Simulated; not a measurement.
Kick test of a cell of InGaSe

The structure comes from a proposed guess, relaxed at this level; another structure or a mixture of phases may lie lower.

All numbers below come from DFT PBE, scalar-relativistic, plane waves, PAW. Plane waves to 420 eV, a k mesh through Γ of 12×12×8 on the computed 3-atom cell and Gaussian smearing (0.10 eV); no spin polarisation.

The cell below (3 atoms, space group P3m1 (No. 156)) is relaxed within its symmetry.

```xyz
3
Lattice="4.0541 0.0000 0.0000 -2.0270 3.5109 0.0000 0.0000 0.0000 5.3569" Properties=species:S:1:pos:R:3 pbc="T T T"
In    0.0000    2.3406    1.8194
Ga    2.0270    1.1703    3.8186
Se    0.0000    0.0000    5.2901
```

For the test a repeat of it with 6 atoms (edges 4.05, 5.36, 7.02 Å) was strained at random (σ = 1.5 % a component), the atoms were moved at random (σ = 0.05 Å), and all was relaxed again on a coarse 6×4×4 mesh (in the run’s order of axes) with 0.20 eV smearing, with no symmetry imposed.

Problem. Is the structure stable against such a distortion?

Solution. It returns, within 1 meV/atom of the unmoved cell on that mesh and with the same symmetry when read at 0.1 Å (P1 at 0.01 Å, so small strains and shifts remain). No instability shows in this cell; modes of other wave vectors, which need another repeat, aren't tested.

Wall time of the runs, where recorded: PBE single point (6 atoms), 15 s; PBE cell relaxation (2 runs, 3 to 6 atoms), 1.8 to 1.9 min each. They ran on one thread of Intel Xeon 6975P-C (Granite Rapids). Each time covers all that its run computed. The hosts were shared, and the program was a development build.
